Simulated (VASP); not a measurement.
# Be2C (a cell with a defect) in VASP: further runs

Runs on Be2C (a cell with a defect). Level: PBE. Tasks: single point.

Program: VASP 6.6.1. These are calculated values, not measurements. Logs are shortened: lines on timing, memory, paths and dates and some standing lists are left out, and cuts for length are marked.

## (1) The structure

The cell holds a defect, 6 atoms: a = 3.002 Å, b = 3.112 Å, c = 4.474 Å, α = 88.45°, β = 94.82°, γ = 91.08°.

The cell was built by a generator and needn't be a form met in nature.

## (2) Single point, PBE

INCAR

```
ALGO = Normal
EDIFF = 1E-6
ENCUT = 520
GGA = PE
ISIF = 2
ISMEAR = 1
LASPH = T
LCHARG = T
LELF = T
LREAL = F
LVHAR = T
LWAVE = F
NBANDS = 17
NELM = 60
PREC = Accurate
SIGMA = 0.15
```

KPOINTS

```
k-points
0
Gamma
  5 5 3
```

POSCAR

```
Be2C
1.0
   -2.1400940000     -0.1292830000      2.1005490000
    2.2200810000      0.0419840000      2.1805360000
    0.1712670000      4.4697370000     -0.0872990000
Be C
4 2
Direct
   -0.0256046232      0.5039251173      0.2963274943
    0.4560740393      0.0147835717      0.6629741183
   -0.0216622096      0.5303314589      0.7365869644
    1.0107882515      1.0138228101      1.0581379622
    0.4889095561     -0.1375714822      0.2523500813
    0.5106912170      0.5845738431      0.5009133523
```

Potentials or basis: VASP PAW PBE potentials, release 64 (Be, C).

The run is started by

```bash
$ cat potpaw_PBE.64/Be/POTCAR potpaw_PBE.64/C/POTCAR > POTCAR
$ mpirun -np 1 vasp_std > vasp.out
```

OUTCAR:

```text
EDIFF = 1E-6
   ENCUT = 520
   GGA = PE
   ISIF = 2
   ISMEAR = 1
   LASPH = T
   LREAL = F
   NELM = 60
   PREC = Accurate

 ion  position               nearest neighbor table
   1  0.974  0.504  0.296-   6 1.75   6 1.80   5 1.85   4 1.89   4 1.89   5 1.91   3 1.97
   2  0.456  0.015  0.663-   6 1.56   6 1.91   5 1.92   3 2.10   3 2.19   3 2.22   3 2.23   4 2.30
                             4 2.32
   3  0.978  0.530  0.737-   6 1.69   1 1.97   6 1.99   2 2.10   4 2.11   4 2.13   2 2.19   2 2.22
                             2 2.23
   4  0.011  0.014  0.058-   5 1.68   1 1.89   1 1.89   5 1.90   3 2.11   3 2.13   2 2.30   2 2.32

   5  0.489  0.862  0.252-   6 1.39   4 1.68   1 1.85   4 1.90   1 1.91   2 1.92
   6  0.511  0.585  0.501-   5 1.39   2 1.56   3 1.69   1 1.75   1 1.80   2 1.91   3 1.99

  LATTYP: Found a triclinic cell.
 ALAT       =     6.0709745849
 B/A-ratio  =     1.1825405644
 C/A-ratio  =     0.5126219721
 COS(alpha) =     0.0011167628
 COS(beta)  =     0.5232731248
 COS(gamma) =     0.7955842346

  Lattice vectors:

 A1 = (   0.2512540000,   4.3824380000,   4.1937860000)
 A2 = (  -4.1089210000,   4.2111710000,   4.1137990000)
 A3 = (   2.2200810000,   0.0419840000,   2.1805360000)

Analysis of symmetry for initial positions (statically):
=====================================================================
 Subroutine PRICEL returns:
 Original cell was already a primitive cell.

 Routine SETGRP: Setting up the symmetry group for a
 triclinic supercell.

 Subroutine GETGRP returns: Found  1 space group operations
 (whereof  1 operations were pure point group operations)
 out of a pool of  2 trial point group operations.

The static configuration has the point symmetry C_1 .

Analysis of symmetry for dynamics (positions and initial velocities):
=====================================================================
 Subroutine PRICEL returns:
 Original cell was already a primitive cell.

 Routine SETGRP: Setting up the symmetry group for a
 triclinic supercell.

 Subroutine GETGRP returns: Found  1 space group operations
 (whereof  1 operations were pure point group operations)
 out of a pool of  2 trial point group operations.

The dynamic configuration has the point symmetry C_1 .

 Subroutine INISYM returns: Found  1 space group operations
 (whereof  1 operations are pure point group operations),
 and found     1 'primitive' translations

----------------------------------------------------------------------------------------

                                     Primitive cell

  volume of cell :      41.6218

  direct lattice vectors                    reciprocal lattice vectors
    -2.140094000 -0.129283000  2.100549000    -0.234254435  0.013629034  0.238240332
     2.220081000  0.041984000  2.180536000     0.225305461 -0.004154715  0.229291357
     0.171267000  4.469737000 -0.087299000    -0.008891875  0.224160042  0.004737159

  length of vectors
     3.001503377  3.112114964  4.473868835     0.334393999  0.321487696  0.224386342

  position of ions in fractional coordinates (direct lattice)
     0.974395377  0.503925117  0.296327494
     0.456074039  0.014783572  0.662974118
     0.978337790  0.530331459  0.736586964
     0.010788252  0.013822810  0.058137962
     0.488909556  0.862428518  0.252350081
     0.510691217  0.584573843  0.500913352

  ion indices of the primitive-cell ions
   primitive index   ion index
                 1           1
                 2           2
                 3           3
                 4           4
                 5           5
                 6           6

----------------------------------------------------------------------------------------

 KPOINTS: k-points

Automatic generation of k-mesh.
 Grid dimensions read from file:
 generate k-points for:    5    5    3

 Generating k-lattice:

  Cartesian coordinates                     Fractional coordinates (reciprocal lattice)
    -0.046850887  0.002725807  0.047648066     0.200000000  0.000000000 -0.000000000
     0.045061092 -0.000830943  0.045858271     0.000000000  0.200000000  0.000000000
    -0.002963958  0.074720014  0.001579053     0.000000000  0.000000000  0.333333333

  Length of vectors
     0.066878800  0.064297539  0.074795447

  Shift w.r.t. Gamma in fractional coordinates (k-lattice)
     0.000000000  0.000000000  0.000000000

 Subroutine IBZKPT returns following result:
 ===========================================

 Found     38 irreducible k-points:

 Following reciprocal coordinates:
            Coordinates               Weight
  0.000000  0.000000  0.000000      1.000000
  0.200000  0.000000 -0.000000      2.000000
  0.400000  0.000000  0.000000      2.000000
  0.000000  0.200000  0.000000      2.000000
  0.200000  0.200000  0.000000      2.000000
  0.400000  0.200000  0.000000      2.000000
[... 16 lines left out ...]
 -0.200000  0.200000  0.333333      2.000000
  0.000000  0.400000  0.333333      2.000000
 [... further k-points ...]
   k-points           NKPTS =     38   k-points in BZ     NKDIM =     38   number of bands    NBANDS=     17
   number of dos      NEDOS =    301   number of ions     NIONS =      6
   total plane-waves  NPLWV =  20736
   dimension x,y,z NGX =    24 NGY =   24 NGZ =   36
   dimension x,y,z NGXF=    48 NGYF=   48 NGZF=   72
   ions per type =               4   2
   NGX,Y,Z   is equivalent  to a cutoff of  13.29, 12.82, 13.38 a.u.
   NGXF,Y,Z  is equivalent  to a cutoff of  26.59, 25.64, 26.75 a.u.
 SYSTEM =  unknown system
   PREC   = accura    normal or accurate (medium, high low for compatibility)
   ISTART =      0    job   : 0-new  1-cont  2-samecut
   ICHARG =      2    charge: 1-file 2-atom 10-const
   ISPIN  =      1    spin polarized calculation?
   LNONCOLLINEAR =      F non collinear calculations
   LSORBIT =      F    spin-orbit coupling
   LASPH  =      T    aspherical Exc in radial PAW
   ENCUT  =  520.0 eV  38.22 Ry    6.18 a.u.   5.58  5.79  8.32*2*pi/ulx,y,z
   NELM   =     60;   NELMIN=  2; NELMDL= -5     # of ELM steps
   EDIFF  = 0.1E-05   stopping-criterion for ELM
   LREAL  =      F    real-space projection
   EDIFFG = 0.1E-04   stopping-criterion for IOM
   NSW    =      0    number of steps for IOM
   IBRION =     -1    ionic relax: 0-MD 1-quasi-New 2-CG
   NFREE  =      0    steps in history (QN), initial steepest desc. (CG)
   ISIF   =      2    stress and relaxation
   ISYM   =      2    0-nonsym 1-usesym 2-fastsym
   POTIM  = 0.5000    time-step for ionic-motion
   TEBEG  =    0.0;   TEEND  =   0.0 temperature during run
   PSTRESS=    0.0 pullay stress
   NELECT =      16.0000    total number of electrons
   NUPDOWN=      -1.0000    fix difference up-down
   EMIN   =  10.00;   EMAX   =-10.00  energy-range for DOS
   EFERMI =   0.00;   METHOD = LEGACY
   ISMEAR =     1;   SIGMA  =   0.15  broadening in eV -4-tet -1-fermi 0-gaus
   EFERMI_NEDOS =   21; number of points for ismear=-14 and -15
   IALGO  =     38    algorithm
   IMIX   =      4    mixing-type and parameters
     AMIX     =   0.40;   BMIX     =  1.00
     AMIX_MAG =   1.60;   BMIX_MAG =  1.00
  volume/ion in A,a.u.               =       6.94        46.81
  Fermi-wavevector in a.u.,A,eV,Ry     =   1.190350  2.249435 19.278538  1.416933
  Thomas-Fermi vector in A             =   2.326436
   LORBIT       =      0    0 simple, 1 ext, 2 COOP (PROOUT), +10 PAW based schemes
   GGA     = PE    functional components
   LHFCALC =     F    Hartree Fock is set to
   AEXX    =    0.0000 exact exchange contribution
   IVDW    =     0    specifies the selected vdW correction
   LEPSILON=     F    determine dielectric tensor
   LRPA    =     F    only Hartree local field effects (RPA)
 non-spin polarized calculation
 Methfessel and Paxton  Order N= 1 SIGMA  =   0.15
  energy-cutoff  :      520.00
  volume of cell :       41.62
 maximum number of plane-waves:      1135
 NGX is ok and might be reduce to    24
   NGX = 11   NGY = 11   NGZ = 17

 number of electron      15.9999999 magnetization

 Free energy of the ion-electron system (eV)
  ---------------------------------------------------
  ext. energy  EPLUGINS =         0.00000000
  ---------------------------------------------------
  free energy    TOTEN  =       -29.45946989 eV

  energy without entropy =      -29.45883070  energy(sigma->0) =      -29.45925683

 E-fermi :   7.8123     XC(G=0): -11.3044

 val. band max:        7.7412454071   @ k =  -0.2000  -0.2000   0.3333
 cond. band min:       7.8205048506   @ k =   0.4000   0.2000   0.0000
 fundamental gap:      0.0792594435
 Fermi energy:         7.8122561078

 k-point     1 :       0.0000    0.0000    0.0000
  band No.  band energies     occupation
      1     -10.2247      2.00000
      2      -2.3148      2.00000
      3      -1.0887      2.00000
      4       1.3008      2.00000
      5       2.3716      2.00000
      6       3.9844      2.00000
[... 9 lines left out ...]
     16      18.7909      0.00000
     17      19.6932      0.00000

 k-point     2 :       0.2000    0.0000   -0.0000
  band No.  band energies     occupation
      1      -9.9498      2.00000
      2      -2.0527      2.00000
      3      -1.0657      2.00000
      4       0.0698      2.00000
      5       2.7001      2.00000
      6       4.2452      2.00000
[... 9 lines left out ...]
     16      18.7132      0.00000
     17      19.3499      0.00000

 k-point     3 :       0.4000    0.0000    0.0000
  band No.  band energies     occupation
      1      -9.3993      2.00000
      2      -2.7228      2.00000
      3      -1.1407      2.00000
      4       0.3640      2.00000
      5       2.9716      2.00000
      6       3.5295      2.00000
[... 392 lines left out ...]
 k-point    23 :      -0.2000    0.2000    0.3333
  band No.  band energies     occupation
      1      -9.6180      2.00000
      2      -3.0091      2.00000
      3      -0.7888      2.00000
      4       0.4129      2.00000
      5       2.4278      2.00000
      6       4.5921      2.00000
[... 9 lines left out ...]
     16      17.8427      0.00000
     17      19.0904      0.00000

 k-point    24 :       0.0000    0.4000    0.3333
  band No.  band energies     occupation
      1      -9.3232      2.00000
      2      -3.5380      2.00000
      3      -1.6960      2.00000
      4       0.9889      2.00000
      5       2.2528      2.00000
      6       4.1374      2.00000
[... 9 lines left out ...]
     16      18.8967      0.00000
     17      19.9326      0.00000

 [... further k-points ...]

------------------------ aborting loop because EDIFF is reached ----------------------------------------

  FORCE on cell =-STRESS in cart. coord.  units (eV):
  Direction    XX          YY          ZZ          XY          YZ          ZX
  --------------------------------------------------------------------------------------
  -------------------------------------------------------------------------------------
  Total        7.7800010     10.3814813      6.0548854      0.0065620      4.7641908      6.3870199
  in kB      299.4811827    399.6218385    233.0750654      0.2525961    183.3914285    245.8601596
  external PRESSURE =     310.7260289 kB  Pullay stress =       0.0000000 kB

 VOLUME and BASIS-vectors are now :
 -----------------------------------------------------------------------------
  energy-cutoff  :      520.00
  volume of cell :       41.62
      direct lattice vectors                 reciprocal lattice vectors
    -2.140094000 -0.129283000  2.100549000    -0.234254435  0.013629034  0.238240332
     2.220081000  0.041984000  2.180536000     0.225305461 -0.004154715  0.229291357
     0.171267000  4.469737000 -0.087299000    -0.008891875  0.224160042  0.004737159

 POSITION                                       TOTAL-FORCE (eV/Angst)
 -----------------------------------------------------------------------------------
     -0.91579      1.21969      3.11972        -0.284176     -0.603038     -0.243654
     -0.82968      2.90498      0.93236         2.547699      1.581070      2.844987
     -0.79020      3.18813      3.14715        -1.247324      1.405497     -0.142934
      0.01756      0.25905      0.04773         0.133425     -1.846037     -1.117246
      0.91157      1.10094      2.88550         0.534295     -2.451597      1.647580
      0.29066      2.19747      2.30369        -1.683919      1.914106     -2.988732
 -----------------------------------------------------------------------------------
    total drift:                                0.000014     -0.000460      0.000022

  FREE ENERGIE OF THE ION-ELECTRON SYSTEM (eV)
  ---------------------------------------------------
  free  energy   TOTEN  =       -29.4594698860 eV

  energy  without entropy=      -29.4588307048  energy(sigma->0) =      -29.45925683
```

It took 18 s on 1 thread of Intel Xeon 6975P-C (Granite Rapids), shared host; peak memory 0.14 GiB.

What came out:

- Free energy: -29.4595 eV
- Pressure: 31.1 GPa
- Largest force: 4.133 eV/Å
- Band gap on the k mesh: none (metal or under the smearing width)

Forces on the atoms (eV/Å):
```
Be  -0.284 -0.603 -0.244
Be   2.548  1.581  2.845
Be  -1.247  1.405 -0.143
Be   0.133 -1.846 -1.117
C    0.534 -2.452  1.648
C   -1.684  1.914 -2.989
```

Stress tensor (GPa, compression positive):
```
29.95  0.03 24.59
 0.03 39.96 18.34
24.59 18.34 23.31
```

Levels at points of the mesh, in eV from the Fermi level:
```
           k point  band 4  band 5  band 6  band 7  band 8  band 9  band 10  band 11  band 12  band 13
(0.00, 0.00, 0.00)   -6.51   -5.44   -3.83   -0.57    0.15    1.53     2.53     3.92     5.12     5.87
```

Caveat: the k mesh is coarse (spacing up to 0.47 Å⁻¹), so the values aren't converged; the pressure on the cell as given is tens of GPa.

## (3) Single point, PBE

INCAR

```
SYSTEM = Be2C
  PREC = Accurate
  ENCUT = 520
  EDIFF = 1E-6
  ISMEAR = 1
  SIGMA = 0.15
  LREAL = .FALSE.
  LASPH = .TRUE.
  NELM = 100
  ALGO = Fast
  ISIF = 2
  LWAVE = .FALSE.
  LCHARG = .TRUE.
  GGA = PE
  LELF = .TRUE.
  LVHAR = .TRUE.
  NBANDS = 17
```

KPOINTS

```
regular mesh
0
G
  5 5 3
  0 0 0
```

POSCAR

```
Be2C
1.0
   -2.1400940000     -0.1292830000      2.1005490000
    2.2200810000      0.0419840000      2.1805360000
    0.1712670000      4.4697370000     -0.0872990000
Be C
4 2
Direct
   -0.0234339762      0.4612749697      0.3247169167
    0.4739580516      0.1209760727      0.6756181984
    0.0538007568      0.5346431195      0.7825713384
    0.9314091636      0.9693129874      1.0291463982
    0.4922443956     -0.2315904194      0.1896382101
    0.4954409866      0.6291076039      0.5488590589
```

Potentials or basis: VASP PAW PBE potentials, release 64 (Be, C).

The run is started by

```bash
$ cat potpaw_PBE.64/Be/POTCAR potpaw_PBE.64/C/POTCAR > POTCAR
$ mpirun -np 1 vasp_std > vasp.out
```

It took 13 s on 1 thread of Intel Xeon 6975P-C (Granite Rapids), shared host; peak memory 0.14 GiB.

Results (log left out):

| Item | Value |
| --- | --- |
| Free energy | -29.0512 eV |
| Pressure | 21.1 GPa |
| Largest force | 2.782 eV/Å |
| Band gap on the k mesh | none (metal or under the smearing width) |

Forces in eV/Å, atoms in the order of the input:
```
Be   0.493 -0.703  0.224
Be  -1.212  0.493 -0.214
Be   0.437 -0.959 -0.747
Be  -0.572  1.483  1.719
C    1.904  1.921 -0.651
C   -1.050 -2.233 -0.331
```

Stress tensor (GPa, compression positive):
```
31.78 10.57 22.44
10.57 17.12  8.11
22.44  8.11 14.47
```

Levels at points of the mesh, in eV from the Fermi level:
```
           k point  band 4  band 5  band 6  band 7  band 8  band 9  band 10  band 11  band 12  band 13
(0.00, 0.00, 0.00)   -5.00   -4.66   -1.93   -1.16    0.75    2.25     2.71     4.39     4.94     6.14
```

Caveat: the k mesh is coarse (spacing up to 0.47 Å⁻¹), so the values aren't converged; so large a pressure means that the cell lies far from this level's equilibrium, or that cutoff or potentials fall short.

## (4) Single point, PBE

INCAR

```
SYSTEM = Be2C
PREC = Accurate ; ENCUT = 520
EDIFF = 1E-7 ; ISMEAR = 1
SIGMA = 0.15 ; LREAL = .False.
LASPH = .True. ; NELM = 60
ALGO = Normal ; ISIF = 2
LWAVE = .False. ; LCHARG = .False.
GGA = PE ; NBANDS = 17
```

KPOINTS

```
Automatic mesh
0
Gamma
  5 5 3
  0 0 0
```

POSCAR

```
Be2C
1.0
   -2.1400940000     -0.1292830000      2.1005490000
    2.2200810000      0.0419840000      2.1805360000
    0.1712670000      4.4697370000     -0.0872990000
Be C
4 2
Direct
   -0.0619202134      0.4799358701      0.3099920961
    0.5190928308      0.0507595312      0.7203967013
    0.0882673445      0.5067251839      0.7896469338
    0.9761410050      0.9992329776      1.0797430901
    0.4463658786     -0.1649024050      0.2197249598
    0.5016446735      0.5775324763      0.5059344666
```

The run is started by

```bash
$ cat potpaw_PBE.64/Be/POTCAR potpaw_PBE.64/C/POTCAR > POTCAR
$ mpirun -np 1 vasp_std > vasp.out
```

It took 16 s on 1 thread of Intel Xeon 6975P-C (Granite Rapids), shared host; peak memory 0.15 GiB.

The run converged. Its results:

- Free energy: -29.3310 eV
- Pressure: 22.0 GPa
- Largest force: 3.194 eV/Å
- Band gap on the k mesh: none (metal or under the smearing width)

Forces on the atoms (eV/Å):
```
Be  -0.492  0.418  0.796
Be  -0.347 -1.022  0.479
Be   1.662 -1.147 -0.531
Be   0.451 -2.578 -1.267
C   -1.326  1.237  1.326
C    0.052  3.091 -0.803
```

Stress tensor (GPa, compression positive):
```
34.23  1.97 14.89
 1.97 16.53 14.88
14.89 14.88 15.28
```

Levels at points of the mesh, in eV from the Fermi level:
```csv
k point,band 6,band 7,band 8,band 9,band 10,band 11
"(0.00, 0.00, 0.00)",-2.99,-0.22,-0.10,2.15,2.89,4.08
```

Caveat: the k mesh is coarse (spacing up to 0.47 Å⁻¹), so the values aren't converged; so large a pressure means that the cell lies far from this level's equilibrium, or that cutoff or potentials fall short.
